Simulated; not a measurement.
The calculation used DFT PBE, scalar-relativistic, plane waves, PAW. Cutoff 420 eV, Γ-centred meshes of about 0.25 Å⁻¹ or finer for metals and 0.3 Å⁻¹ for insulators (2π included), Gaussian smearing. No spin polarisation.

These are static total energies at zero pressure.

Compare these two cells of Si3IrRu, each relaxed at this level.

A.

```yaml
crystal:
  lattice:
    - [3.97253, 0.00000, 0.00000]
    - [-1.98627, 3.44031, 0.00000]
    - [0.00000, 0.00000, 5.67937]
  atoms:
    - { symbol: Si, position: [0.00000, 0.00000, 0.86151] }
    - { symbol: Si, position: [0.66667, 0.33333, 0.06329] }
    - { symbol: Si, position: [0.00000, 0.00000, 0.41781] }
    - { symbol: Ru, position: [0.33333, 0.66667, 0.80924] }
    - { symbol: Ir, position: [0.66667, 0.33333, 0.47824] }
```

B.

```yaml
crystal:
  lattice:
    - [3.64597, 0.00000, 0.00000]
    - [0.00000, 3.64597, 0.00000]
    - [0.00000, 0.00000, 6.06260]
  atoms:
    - { symbol: Si, position: [0.00000, 0.50000, 0.41706] }
    - { symbol: Si, position: [0.50000, 0.00000, 0.41706] }
    - { symbol: Si, position: [0.50000, 0.50000, 0.05257] }
    - { symbol: Ru, position: [0.50000, 0.50000, 0.65958] }
    - { symbol: Ir, position: [0.00000, 0.00000, 0.14394] }
```

Problem. Which is lower in energy, and by how much?

Solution. A is lower, by 119 meV/atom. A has space group P3m1 (No. 156), 15.5 Å³/atom and no gap on its mesh; B has space group P4mm (No. 99), 16.1 Å³/atom and no gap. Counting Si atoms around Ir and Ru (those within 1.25 times the shortest such distance or 1.15 times the sum of covalent radii, 1.27 where that leaves under three; a plus sign parts nearer from farther groups), A has Ru 3+3, Ir 4 and B has Ru 5, Ir 8. A holds Si–Si nets (shortest 2.52 Å); in B the shortest Si–Si distance is 2.58 Å, near bonding range too. The denser one is the lower, and pressure would at first widen the difference. In A, around Si on its first site lie 3 Ru at 2.31 Å and 4 Si at 2.52–2.56 Å; Ru is surrounded by 3 Si at 2.31 Å, 3 Si at 2.71 Å and 3 Ir at 2.97 Å; Ir is surrounded by 4 Si at 2.32–2.36 Å and 3 Ru at 2.97 Å; 2 more sites not described. In B, Si on a site of symmetry 2mm has 2 Ru at 2.34 Å, 2 Ir at 2.46 Å, 4 Si at 2.58 Å and 2 Si at 2.86 Å; Ru is surrounded by 5 Si at 2.34–2.38 Å; Ir has 4 Si at 2.46 Å and 4 Si at 2.64 Å; 1 more site not described. Both come from trial cells of a structure search, whose lowest cell (P1, 15.3 Å³/atom) lies 76 meV/atom below the lower of the two.

These runs have no spin–orbit coupling, which can matter for Ir. Trial moments fell under 0.15 μB along the way in P3m1 and P4mm; another start might hold them. With atoms moved at random, A (by 76 meV/atom) fell into a lower structure. B had no clear such test and can be a saddle point. Some types were kept out of the candidates beforehand, so the set may lack a known form.

Wall-clock times, where recorded: PBE single point (2 runs, 5 atoms), 9.9 to 13 s each on one thread; PBE cell relaxation (3 runs, 5 to 10 atoms), 37 s to 4.2 min each on one thread; PBE phonon run, 4.3 min on 3 threads. They ran on Intel Xeon 6975P-C (Granite Rapids). Launch command of the longest: `dft run input.yaml --threads 3 --pin off --max-ram 7680MiB --backend cpu --events-out ev --progress --plain --runs-dir out`. Each time covers all that its run computed. The hosts were shared, and the program was a development build.
